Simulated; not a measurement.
# An added B started as a split pair with an As atom in zincblende GaAs, 65 atoms, charge +2

Method: DFT, PBEsol, PAW, plane waves.

Command:

```sh
dft run in.yaml --threads 8 --pin off --max-ram 118750MiB --runs-dir r --events-out ev --progress --plain --backend cuda --devices 0, --max-vram 170GiB
```

The input less its lattice and atoms (starting moments on atoms near the defect: 1 μB in all):

```yaml
crystal:
  symmetry: { detect: false }
kpoints:
  mp_grid: { grid: [1, 1, 1], shift: [0.25, 0.25, 0.25] }
hamiltonian:
  xc: pbesol
total_charge: 2
magnetization:
  spin_polarized: true
scf:
  occupations: { method: fermi_dirac, width: 0.01 }
relax:
  f_tol: 0.03
  max_steps: 80
  escape_saddle: false
  adjacent_minimum: "off"
output:
  forces: true
  eigenvalues: true
  populations: true
  charged_corrections: { epsilon: 12.9 }
```

Start:

```xyz
65
Lattice="11.3200 0.0000 0.0000 0.0000 11.3200 0.0000 0.0000 0.0000 11.3200" Properties=species:S:1:pos:R:3 pbc="T T T"
Ga   11.3083    0.0275   11.2849
Ga    0.0219   11.3150    5.6681
Ga    0.0019    5.6672   11.3156
Ga    0.0356    5.6547    5.6682
Ga    5.6502    0.0172    0.0135
Ga    5.6637   11.3132    5.6535
Ga    5.6470    5.6572    0.0493
Ga    5.6158    5.6685    5.6403
Ga    2.8414    2.8513   11.3111
Ga    2.7993    2.8034    5.6686
Ga    2.8249    8.5093    0.0019
Ga    2.8127    8.4877    5.6707
Ga    8.5072    2.7942   11.2805
Ga    8.4952    2.8627    5.6533
Ga    8.4979    8.4983    0.0233
Ga    8.4933    8.4829    5.6918
Ga    2.8452    0.0171    2.8085
Ga    2.8227    0.0135    8.5176
Ga    2.8058    5.6588    2.8413
Ga    2.8641    5.6643    8.4874
Ga    8.4793   11.2936    2.8479
Ga    8.5125   11.3198    8.5105
Ga    8.4895    5.6430    2.8444
Ga    8.4903    5.6466    8.4691
Ga   11.3033    2.8001    2.8271
Ga    0.0067    2.8358    8.5041
Ga    0.0038    8.4830    2.8403
Ga   11.2896    8.4458    8.5017
Ga    5.6715    2.8242    2.8334
Ga    5.6828    2.8298    8.5014
Ga    5.6626    8.4719    2.8834
Ga    5.6495    8.4715    8.5033
As    1.3937    1.4201    1.4512
As    1.4030    1.4260    7.0973
As    1.3723    7.0631    1.3803
As    1.4086    7.0863    7.0695
As    7.0928    1.4203    1.4278
As    7.0704    1.4361    7.1102
As    7.0722    7.0680    1.3887
As    6.2848    6.2910    7.0748
As    4.2392    4.2516    1.4386
As    4.2313    4.2824    7.0951
As    4.2192    9.9015    1.4092
As    4.2705    9.8931    7.0933
As    9.9044    4.2304    1.4059
As    9.9047    4.2506    7.0965
As    9.9006    9.9066    1.4425
As    9.9229    9.9092    7.0401
As    4.2808    1.3918    4.2000
As    4.2588    1.4190    9.8843
As    4.2791    7.0592    4.2387
As    4.2242    7.0954    9.9245
As    9.9032    1.4045    4.1888
As    9.9601    1.4145    9.9141
As    9.8969    7.0455    4.2215
As    9.8962    7.0909    9.8724
As    1.4139    4.2520    4.2222
As    1.4168    4.2230    9.8784
As    1.4221    9.9217    4.2651
As    1.4268    9.9085    9.9290
As    7.0362    4.2432    4.2277
As    7.0857    4.2759    9.8863
As    7.0848    9.8706    4.2542
As    7.0789    9.9345    9.9312
B     7.8358    7.8417    7.0732
```

Steps:

```
 step  energy less the first (eV)  largest force component (eV/Å)
start                       0.000                          23.041
    1                      -6.217                           6.475
    2                      -8.382                           2.000
    3                      -8.928                           0.561
    4                      -9.041                           0.408
    5                      -9.119                           0.140
    6                      -9.153                           0.099
    7                      -9.171                           0.118
    8                      -9.175                           0.100
    9                      -9.176                           0.012
   10                      -9.176                           0.012
```

A structure on the way, about -8.38 eV from the start:

```xyz
65
Lattice="11.3200 0.0000 0.0000 0.0000 11.3200 0.0000 0.0000 0.0000 11.3200" Properties=species:S:1:pos:R:3 pbc="T T T"
Ga    0.0042    0.0116   11.3149
Ga    0.0355    0.0285    5.6474
Ga   11.3171    5.6467   11.3109
Ga    0.0268    5.6601    5.6626
Ga    5.6437    0.0131    0.0129
Ga    5.6730    0.0027    5.6642
Ga    5.6541    5.6618    0.0274
Ga    5.5436    5.5682    5.4555
Ga    2.8351    2.8392   11.3185
Ga    2.8139    2.8064    5.6400
Ga    2.8156    8.5066    0.0121
Ga    2.8202    8.4982    5.6757
Ga    8.5037    2.8079   11.3024
Ga    8.4964    2.8364    5.6603
Ga    8.4976    8.5017    0.0245
Ga    8.5807    8.5568    5.5973
Ga    2.8379    0.0097    2.8149
Ga    2.8321    0.0042    8.5090
Ga    2.8059    5.6565    2.8232
Ga    2.8479    5.6726    8.4882
Ga    8.4873   11.3017    2.8359
Ga    8.5194    0.0123    8.4918
Ga    8.4945    5.6579    2.8221
Ga    8.5096    5.6241    8.5025
Ga   11.3105    2.8197    2.8208
Ga    0.0065    2.8394    8.4982
Ga    0.0034    8.4934    2.8381
Ga    0.0016    8.4905    8.4879
Ga    5.6611    2.8172    2.8181
Ga    5.6775    2.8396    8.4936
Ga    5.6747    8.4884    2.8430
Ga    5.6277    8.5068    8.5351
As    1.4095    1.4181    1.4226
As    1.4119    1.4178    7.0962
As    1.3868    7.0758    1.3997
As    1.4132    7.0761    7.0793
As    7.0900    1.4076    1.4176
As    7.0785    1.4217    7.0879
As    7.0734    7.0719    1.4106
As    6.3856    6.3938    7.4248
As    4.2380    4.2442    1.4259
As    4.1959    4.2089    7.0641
As    4.2379    9.8956    1.4210
As    4.2551    9.9022    7.0762
As    9.8974    4.2333    1.4060
As    9.9112    4.2484    7.0675
As    9.9105    9.9094    1.4254
As    9.9665    9.9589    7.0734
As    4.2575    1.3977    4.2314
As    4.2504    1.4237    9.8990
As    4.2201    7.0916    4.2190
As    4.2182    7.0815    9.9449
As    9.8967    1.4093    4.2297
As    9.9322    1.4154    9.9066
As    9.9153    7.0561    4.2365
As    9.8880    7.1033    9.8855
As    1.4038    4.2348    4.2338
As    1.4199    4.2444    9.8909
As    1.4253    9.9112    4.2486
As    1.4121    9.9069    9.9154
As    7.0725    4.2245    4.2171
As    7.0783    4.2412    9.9267
As    7.0817    9.8990    4.2543
As    7.1019    9.9177    9.9145
B     7.6724    7.6752    7.0480
```

End:

```
Ga As B
1.0
    11.32000    0.00000    0.00000
     0.00000   11.32000    0.00000
     0.00000    0.00000   11.32000
Ga As B
32 32 1
Direct
  0.00111 0.00102 0.99904
  0.99899 0.99891 0.49958
  0.00254 0.49994 0.00053
  0.00283 0.50275 0.49795
  0.50001 0.00244 0.00050
  0.50281 0.00280 0.49791
  0.50120 0.50113 0.00099
  0.49883 0.49878 0.49084
  0.25034 0.25028 0.00040
  0.24701 0.24696 0.49891
  0.24325 0.75294 0.00531
  0.24894 0.75064 0.50025
  0.75302 0.24319 0.00531
  0.75070 0.24889 0.50025
  0.75024 0.75016 0.00286
  0.74934 0.74936 0.48922
  0.25122 0.00143 0.24973
  0.25010 0.00181 0.75031
  0.25211 0.49987 0.25055
  0.25093 0.50052 0.74938
  0.75260 0.00132 0.24985
  0.75228 0.99989 0.74743
  0.75377 0.50105 0.24804
  0.76728 0.48553 0.76394
  0.00150 0.25115 0.24974
  0.00191 0.24999 0.75033
  0.00132 0.75249 0.24992
  0.99996 0.75221 0.74742
  0.49993 0.25204 0.25054
  0.50058 0.25083 0.74938
  0.50115 0.75372 0.24804
  0.48568 0.76713 0.76383
  0.12554 0.12549 0.12412
  0.12339 0.12332 0.62452
  0.12445 0.62496 0.12754
  0.12572 0.62588 0.62469
  0.62500 0.12443 0.12751
  0.62594 0.12568 0.62469
  0.62552 0.62547 0.12531
  0.56172 0.56151 0.70223
  0.37585 0.37580 0.12355
  0.37265 0.37260 0.62052
  0.37460 0.87674 0.12296
  0.37408 0.87925 0.62044
  0.87680 0.37455 0.12296
  0.87932 0.37398 0.62048
  0.87663 0.87656 0.12354
  0.87222 0.87218 0.62000
  0.37571 0.12622 0.37372
  0.37557 0.12652 0.87385
  0.37571 0.62970 0.37259
  0.36768 0.62820 0.88162
  0.87667 0.12629 0.37395
  0.87593 0.12455 0.87319
  0.87861 0.62613 0.37085
  0.87821 0.62890 0.87668
  0.12625 0.37568 0.37373
  0.12660 0.37552 0.87385
  0.12634 0.87660 0.37395
  0.12463 0.87587 0.87318
  0.62972 0.37566 0.37261
  0.62822 0.36761 0.88163
  0.62621 0.87867 0.37077
  0.62894 0.87813 0.87665
  0.64035 0.64008 0.58065
```

The calculation finished and met its thresholds.

Time: 16 s of wall time on one NVIDIA GB200 with 8 processor threads, on a host shared with other runs; peak host memory 2.2 GiB.

Problem. How much energy did the relaxation gain, and which atom moved most?

Solution. 9.18 eV in 10 steps, from a start with small random displacements (neighbours that lie too close to an added atom are first pushed off); atom 65 (B) moved 0.97 Å, the median atom 0.05 Å (drift of the whole cell removed).

The moment started at 1 μB and ended at 0.5 μB; no other spin state is shown. The one k point has no symmetry partners, which can distort the end along one axis.
